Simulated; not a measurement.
# Rb$_{2}$GeF$_{6}$ in the program, settings compared

input.yaml:

```yaml
crystal:
  lattice:
    - [5.959297, 0.006505, 0.00278]
    - [-2.974014, 5.159574, 0.004649]
    - [0.002288, 0.005739, 4.902732]
  atoms:
    - { symbol: Rb, position: [0.334958, 0.669356, 0.688058] }
    - { symbol: Rb, position: [0.654019, 0.318845, 0.307481] }
    - { symbol: F, position: [0.140117, 0.851796, 0.210648] }
    - { symbol: F, position: [0.135379, 0.282645, 0.213648] }
    - { symbol: F, position: [0.714889, 0.855016, 0.218621] }
    - { symbol: F, position: [0.852046, 0.147348, 0.800426] }
    - { symbol: Ge, position: [0.291358, 0.138165, 0.790316] }
    - { symbol: F, position: [0.84873, 0.713363, 0.789363] }
    - { symbol: F, position: [0.982343, 0.981805, 0.006485] }
kpoints:
  mp_grid: { grid: [4, 4, 4], shift: [0.5, 0.0, 0.0] }
magnetization:
  spin_polarized: false
scf:
  occupations: { method: fermi_dirac }
hamiltonian:
  pseudopotentials: { kind: paw }
  xc: pbe
basis:
  ecutwfc: 420
output:
  forces: true
  stress: true
  eigenvalues: true
```

The command:

```bash
dft run input.yaml --threads 1 --pin off --max-ram 2560MiB --backend cpu --events-out ev --progress --plain --runs-dir out
```

Origin of the cell: a cell with a point defect, so it need not be a known compound.

The smearing width isn't typed, so it takes its default of 0.1 eV.

Output of this run (shortened):

```
Pseudopotentials: kind: paw
Pseudopotential: Rb, paw, valence charge 9, recommended cutoff 420 eV (normal), Rb.paw
Pseudopotential: F, paw, valence charge 7, recommended cutoff 420 eV (normal), F.paw
Pseudopotential: Ge, paw, valence charge 14, recommended cutoff 420 eV (normal), Ge.paw
Functional definition: PBE
  exchange = pbe_x(kappa = kappa, mu = beta*pi^2/3)
  correlation = pbe_c(beta = beta)
Crystal: 9 atoms, lattice volume = 150.841 Å³
Basis set: ecut = 420 eV, 2921 PW (Γ), exchange–correlation on 80×80×72 points (8 copies of the dense FFT grid, shifted against one another)
Bands: 46, of which v1, the nominal top of the filled ones, is band 37 counted from 1 (36 counted from 0)
Symmetry: 1 space group operations
Space group: P1 (ITA 1), of the structure as read, at distance tolerance 5.3e-5 Å
[… 7 lines left out …]
Initial density: superposition of atomic densities (neutral atoms: chi_scale 0, normalization atom), corrected by the library's trained network
Functional: x = pbe(κ = 0.804, μ = 0.219515), c = pbe(β = 0.066725)
SCF iter   1: F=—  HF=-15670.144250 eV  Δρ=1.39e-2  dr2=2.85e-1  defer=31
SCF iter   2: F=—  HF=-15670.111444 eV  Δρ=7.98e-3  dr2=4.94e-2  defer=38
SCF iter   3: F=—  HF=-15670.123145 eV  Δρ=5.46e-3  dr2=3.90e-2  defer=38
SCF iter   4: F=—  HF=-15670.123278 eV  Δρ=4.51e-3  dr2=2.77e-2  defer=38
SCF iter   5: F=—  HF=-15670.121474 eV  Δρ=3.62e-3  dr2=1.71e-2  defer=38
[… 4 lines left out …]
SCF iter  10: F=—  HF=-15670.119620 eV  Δρ=1.81e-4  dr2=4.51e-5  defer=38
SCF iter  11: F=—  HF=-15670.119638 eV  Δρ=7.59e-5  dr2=7.32e-6  defer=38
SCF iter  12: F=—  HF=-15670.119639 eV  Δρ=2.71e-5  dr2=8.49e-7  defer=38
SCF iter  13: F=—  HF=-15670.119639 eV  Δρ=1.10e-5  dr2=1.46e-7  defer=38
SCF iter  14: F=-15670.119639 eV  HF=-15670.119640 eV  Δρ=5.97e-6  dr2=1.85e-8
SCF 1 converged in 14 iterations: F = -15670.119639 eV  dr2 = 1.85e-8
SCF converged after 14 iterations
Free energy (F): -15670.119639 eV
Harris-Foulkes:  -15670.119640 eV  (|F-HF|=4.51e-9)
Internal energy: -15669.806502 eV  (E = F + TS)
E sigma→0 (E₀):  -15669.963071 eV
Entropy (-TS):   -0.313137 eV (-34.793 meV/atom)
Fermi energy:    4.128042 eV
--- Per-component energies (eV) ---
  E_band       = -547.916452
  E_kinetic    = 1730.948878
  E_local      = -7838.501916  (includes V_loc(G=0)·N_el)
  E_nonlocal   = 1201.919355
  E_hartree    = 3036.738497
  E_xc         = -814.009977
  E_vxc        = -949.773568  (∫ρ·V_xc dr)
  E_paw        = -8448.398807  (= ΣΔE_a)
  E_vpaw       = -766.000670  (= ΣTr[D̂ρ^β])
  E_aug_tail   = 0.012636  (compensation charges beyond the density's cutoff)
  E_ewald      = -4538.515167
  E_smearing   = -0.313137  (= −TS)
  Σ components = -15670.119639   (vs F -15670.119639, Δ=0.00e0)
--- Forces (eV/Å), atoms counted from 1 ---
  atom   1  Rb     0.385000    -0.103483    -0.119547
  atom   2  Rb     1.395901     0.786809    -0.595672
  atom   3  F      4.098490    -0.873532     1.901729
  atom   4  F      1.287697     3.004415     1.343897
  atom   5  F     -4.391770    -2.434544     3.360288
  atom   6  F     -2.306880     1.987352    -2.352657
  atom   7  Ge    -3.075027    -1.371086     1.655285
  atom   8  F      0.550264    -3.548333    -2.928961
  atom   9  F      2.056339     2.552301    -2.264266
  max |Σ_I F_I| component: 1.02e-4 eV/Å
--- Stress (GPa, compression-positive) ---
        8.910209      -5.273099       2.560566
       -5.273098      14.613587       1.470759
        2.560568       1.470758      11.214239
  P = ⅓ Tr σ = 11.5793 GPa (115.793 kbar)
```

The same input was run again with these changes:

1. `scf.algorithm` default → density_mixing
2. `basis.ecutwfc` 420 → "22.0 Ry"
3. `kpoints.mp_grid.grid` [4, 4, 4] → [5, 5, 5]; `scf.eigensolver.kind` default → davidson; `scf.mixing.preconditioner` default → ldos
4. `basis.ecutrho_ratio` default → 0; `scf.max_iter` default → 75

```json
{"run": "base", "end": "converged", "SCF iterations": "14", "P (GPa)": "11.58", "max force component (eV/Å)": "4.392", "gap on mesh (eV)": "–", "moment (μB)": "–", "ΔE(σ→0) (meV/atom)": "0"}
{"run": "1", "end": "converged", "SCF iterations": "14", "P (GPa)": "11.58", "max force component (eV/Å)": "4.392", "gap on mesh (eV)": "–", "moment (μB)": "–", "ΔE(σ→0) (meV/atom)": "0.00"}
{"run": "2", "end": "converged", "SCF iterations": "15", "P (GPa)": "11.05", "max force component (eV/Å)": "4.303", "gap on mesh (eV)": "–", "moment (μB)": "–", "ΔE(σ→0) (meV/atom)": "451.99"}
{"run": "3", "end": "converged", "SCF iterations": "14", "P (GPa)": "11.58", "max force component (eV/Å)": "4.391", "gap on mesh (eV)": "none", "moment (μB)": "–", "ΔE(σ→0) (meV/atom)": "-0.09"}
{"run": "4", "end": "input refused", "SCF iterations": "0", "P (GPa)": "–", "max force component (eV/Å)": "–", "gap on mesh (eV)": "–", "moment (μB)": "–", "ΔE(σ→0) (meV/atom)": "–"}
```

Energies are compared only where functional, datasets, charge and starting cell are the same.

Not properties of the system: run 2 (too coarse or loose: `basis.ecutwfc` = "22.0 Ry").

Caveats of the base run: no spin, though holes on the anions or broken bonds may carry moments; the k mesh is coarse if the cell is a metal.

Run 2: the cutoff lies below the datasets' advice.

The base run took 56 s on 1 thread of Arm Neoverse N1, with other jobs on the host, peak memory 0.49 GiB, from the program's own first density.
